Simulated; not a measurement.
## Ag: from pressures at one cell to lattice constants

```
Ag
1.0
     2.75145    0.00000    0.00000
     0.00000    2.75145    0.00000
     0.00000    0.00000    2.75145
Ag
1
Cartesian
  0.0000 0.0000 0.0000
```

Conventional cell: a = 2.751 Å, b = 2.751 Å, c = 2.751 Å, α = 90.00°, β = 90.00°, γ = 90.00°. Ag (atom 1) has 6 Ag at 2.75 Å as nearest neighbours.

The cell was built from the sc type and relaxed in the same program, and has space group Pm-3m; it needn't be a known or the stable phase.

All-electron LAPW, scalar-relativistic.

Settings: a Γ-centred 12×12×12 k mesh, Fermi–Dirac smearing of 0.05 eV, basis error target 0.25 meV/atom, no spin polarisation.

With PBE, a Birch–Murnaghan fit over five volumes gives V0 = 20.82 Å³/atom, B0 = 66.4 GPa and B0′ = 5.79. At the listed cell (20.83 Å³/atom) the functionals give these pressures:

```
functional  P (GPa)
       PBE    -0.02
       LDA    -8.71
    PBEsol    -5.21
    r²SCAN    -2.72
```

Task: Taking the stiffness at this cell, B = B0 + B0′P = 66.3 GPa, to hold for all functionals, estimate each one's zero-pressure volume for this shape.

Result: Murnaghan's form from the cell, V0 = V (1 − B0′P/B)^(−1/B0′), gives PBEsol 19.52, r²SCAN 20.08 Å³/atom, against 20.82 for PBE; in length, PBEsol -2.1 %, r²SCAN -1.2 % from PBE. Each functional's own stiffness differs, by 20 to 30 % at times, and the shifts of volume are uncertain by as much. LDA lies too far from zero pressure for this estimate.

Task: A second PBEsol run at V/V(cell) = 0.96 gives -2.59 GPa. Use both PBEsol points to improve its estimate.

Result: The mean modulus over that step is −ΔP/Δln V = 64 GPa. A Murnaghan curve with the same B0′ through both points has B0 = 87 GPa and V0 = 19.35 Å³/atom, which replaces the first estimate of 19.52.

Task: A second r²SCAN run at V/V(cell) = 1.04 gives -4.87 GPa. Use both r²SCAN points to improve its estimate.

Result: The mean modulus over that step is −ΔP/Δln V = 55 GPa. A Murnaghan curve with the same B0′ through both points has B0 = 77 GPa and V0 = 20.02 Å³/atom, which replaces the first estimate of 20.08.

Cost: 10 timed runs behind this needed 6.4 to 14 s of wall time each (median 11 s), on one thread (processor not recorded). The program was a development build.
